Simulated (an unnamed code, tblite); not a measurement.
SiCCl2: GFN2-xTB, run from Python

These are simulated results from tblite 0.8.0, not measurements. The cell was built from a prototype and was relaxed with r2SCAN in plane waves (unnamed code). It may be hypothetical. It is a single sheet, repeated along a and b, with vacuum along c. All runs are without spin polarisation.

The sheet's in-plane cell has a = 3.253 Å, b = 3.253 Å (γ = 120.0°), and its outermost atoms lie 4.40 Å apart along the normal. C is surrounded by 1 Cl at 1.83 Å and 3 Si at 1.95 Å; Si is surrounded by 3 C at 1.95 Å and 1 Cl at 2.03 Å; Cl is surrounded by 1 C at 1.83 Å; Cl is surrounded by 1 Si at 2.03 Å.

tblite solves periodic systems at the zone centre alone, so the script builds a cluster of 3×3×1 conventional cells (36 atoms), which folds in a coarse mesh of k points.

run.py reads:

```python
import json
from ase import Atoms
from ase.build import make_supercell
from ase.units import Bohr, GPa, Hartree
from tblite.interface import Calculator

atoms = Atoms(['C', 'Si', 'Cl', 'Cl'],
              cell=[[3.25306189, 0.0, 0.0], [-1.62653094, 2.81723423, 0.0], [0.0, 0.0, 32.49106666]],
              scaled_positions=[[0.333333333, 0.666666667, 0.315374012], [0.666666667, 0.333333333, 0.298764236], [0.333333333, 0.666666667, 0.371769538], [0.666666667, 0.333333333, 0.236228144]],
              pbc=True)
cluster = make_supercell(atoms, [[3, 0, 0], [0, 3, 0], [0, 0, 1]])
calc = Calculator('GFN2-xTB', cluster.numbers, cluster.positions / Bohr, lattice=cluster.cell[:] / Bohr, periodic=cluster.pbc)
calc.set('temperature', 0.02 / Hartree)
calc.set('max-iter', 150)
res = calc.singlepoint()
levels = res.get('orbital-energies') * Hartree
nv = round(res.get('orbital-occupations').sum() / 2)
cells = len(cluster) // len(atoms)
out = {'energy_per_cell': res.get('energy') * Hartree / cells, 'homo': levels[nv - 1], 'lumo': levels[nv],
       'stress': (-res.get('virial') * Hartree / cluster.get_volume() / GPa).tolist(), 'charges': res.get('charges')[:len(atoms)].tolist(), 'electrons': 2 * nv / cells}
json.dump(out, open('results.json', 'w'))
for key, value in out.items():
    print(key, value)
```

Command: `python run.py`.

The log:

```
------------------------------------------------------------
  cycle        total energy    energy error   density error
------------------------------------------------------------
      1     -114.5937543438  -1.1491262E+02   2.9210895E-01
      2     -116.5634275723  -1.9696732E+00   2.1325425E-01
      3     -117.0228957675  -4.5946820E-01   1.2039499E-01
      4     -116.7596969224   2.6319885E-01   1.0855361E-01
      5     -117.0310695727  -2.7137265E-01   4.3620647E-02
      6     -117.0356165460  -4.5469733E-03   1.1967847E-02
      7     -117.0393662175  -3.7496715E-03   7.7028001E-03
      8     -117.0395947549  -2.2853744E-04   3.8551138E-03
      9     -117.0396227897  -2.8034718E-05   1.5186888E-03
     10     -117.0396298774  -7.0877598E-06   1.3404491E-03
     11     -117.0396489771  -1.9099641E-05   3.7967252E-04
     12     -117.0396506352  -1.6581766E-06   7.0946890E-05
     13     -117.0396507038  -6.8522368E-08   1.8087508E-05
------------------------------------------------------------

energy_per_cell -353.8679017174367
homo -11.242146435610076
lumo -7.614305588352911
stress [[-0.546627183736004, -9.02234236529143e-06, 6.527130486039849e-08], [-9.022342365173542e-06, -0.5466375033123121, -5.1003383068830304e-08], [6.52713048397143e-08, -5.100338311542262e-08, -0.45077557884717534]]
charges [-0.22679557990751698, 0.5595339003540682, -0.12945445279844672, -0.20328139708192267]
electrons 22.0
```

The cycle table is in hartree for the whole cluster, and the lines after it are in eV (the energy for one cell). The printed stress is in GPa and positive in compression, and the pressure is its mean diagonal, here averaged over the vacuum too.

GFN2-xTB gives a gap of 3.63 eV. On the same cell, plane-wave PBE (unnamed code, 12×12×1 k points and the special points) gives a gap of 2.23 eV and r2SCAN a gap of 2.66 eV; on shared hosts these took about 14 and 35 core-seconds on the 4-atom cell. Semilocal gaps usually lie below measured ones. xTB was fitted to molecules, so gaps, charges and pressures of solids can be far off, and the gap also depends on the size of the cluster.

xTB was fitted mostly to molecules, and a small cluster samples few k points, so gaps, pressures and kinks along a curve can be far from a solid's.
